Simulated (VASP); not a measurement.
A VASP 6.6.1 single-point calculation on CuCl

INCAR

```
LASPH = .TRUE.
EDIFF = 1E-7
ISIF = 2
NELM = 59
METAGGA = R2SCAN
PREC = Accurate
NSW = 0
ENCUT = 520
SIGMA = 0.01
LWAVE = .FALSE.
LREAL = .FALSE.
IBRION = -1
LCHARG = .FALSE.
NBANDS = 16
ALGO = Normal
ISPIN = 2
MAGMOM = 0.5 0.5
ISMEAR = 0
```

KPOINTS

```
KPOINTS created by Atomic Simulation Environment
0
Gamma
8 8 8
0 0 0
```

POSCAR

```
Cu Cl
 1.0000000000000000
     0.0000000000000000    2.6251810560000002    2.6251810560000002
     2.6251810560000002    0.0000000000000000    2.6251810560000002
     2.6251810560000002    2.6251810560000002    0.0000000000000000
 Cu  Cl
   1   1
Cartesian
  0.0000000000000000  0.0000000000000000  0.0000000000000000
  1.3125905280000001  1.3125905280000001  1.3125905280000001
```

The recommended PBE PAW datasets give the neutral cell 18 valence electrons.

Command

```
mpirun -np 1 vasp_std
```

Q: How does this run end, and what does it give?

A: It converged. Results: pressure 4.1 GPa; magnetic moment of the cell 0.00 μB.

OSZICAR

```
N       E                     dE             d eps       ncg     rms          rms(c)
DAV:   1     0.102828993474E+03    0.10283E+03   -0.85217E+03  1880   0.140E+03
DAV:   2    -0.124532581377E+02   -0.11528E+03   -0.10524E+03  2008   0.276E+02
DAV:   3    -0.214476478235E+02   -0.89944E+01   -0.88555E+01  2472   0.810E+01
DAV:   4    -0.216468034482E+02   -0.19916E+00   -0.19901E+00  2120   0.115E+01
DAV:   5    -0.216541141688E+02   -0.73107E-02   -0.73099E-02  2680   0.246E+00    0.770E+00
DAV:   6    -0.182724455339E+02    0.33817E+01   -0.53035E+00  1872   0.578E+01    0.475E+00
DAV:   7    -0.179395306323E+02    0.33291E+00   -0.99404E-01  2048   0.303E+01    0.249E+00
DAV:   8    -0.179494693964E+02   -0.99388E-02   -0.23089E-01  2320   0.119E+01    0.126E+00
DAV:   9    -0.179380054864E+02    0.11464E-01   -0.47507E-02  2464   0.642E+00    0.319E-01
DAV:  10    -0.179383336863E+02   -0.32820E-03   -0.31280E-03  2280   0.510E-01    0.944E-02
DAV:  11    -0.179383010001E+02    0.32686E-04   -0.53784E-05  2968   0.689E-02    0.868E-02
DAV:  12    -0.179381079006E+02    0.19310E-03   -0.31153E-04  2880   0.209E-01    0.481E-02
DAV:  13    -0.179381075795E+02    0.32118E-06   -0.89698E-05  3080   0.216E-01    0.322E-02
DAV:  14    -0.179381094181E+02   -0.18387E-05   -0.83625E-06  2168   0.282E-02    0.240E-02
DAV:  15    -0.179381098865E+02   -0.46837E-06   -0.44604E-06  2592   0.191E-02    0.496E-03
DAV:  16    -0.179381091802E+02    0.70626E-06   -0.10719E-06  2552   0.244E-02    0.446E-03
DAV:  17    -0.179381089313E+02    0.24897E-06   -0.86065E-08  1304   0.324E-03    0.205E-03
DAV:  18    -0.179381091651E+02   -0.23380E-06   -0.32473E-08  1136   0.401E-03    0.527E-04
DAV:  19    -0.179381093070E+02   -0.14195E-06   -0.72732E-09  1048   0.127E-03    0.281E-04
DAV:  20    -0.179381093369E+02   -0.29880E-07   -0.47499E-09  1008   0.131E-03
   1 F= -.17938109E+02 E0= -.17938109E+02  d E =-.101425E-16  mag=    -0.0000
```

Standard output (part)

```
POSCAR found type information on POSCAR CuCl
 POSCAR found :  2 types and       2 ions
 LDA part: xc-table for (None), standard interpolation
 POSCAR, INCAR and KPOINTS ok, starting setup
 WAVECAR not read
 entering main loop
```

On sound settings r²SCAN gives a gap of 1.10 eV on its mesh and a pressure of 4.1 GPa for the intended cell.

Run time: the VASP run behind this (2 atoms in its input) took 2.6 min (wall time) on one MPI rank of Intel Xeon Platinum 8488C. The host was shared with other jobs.
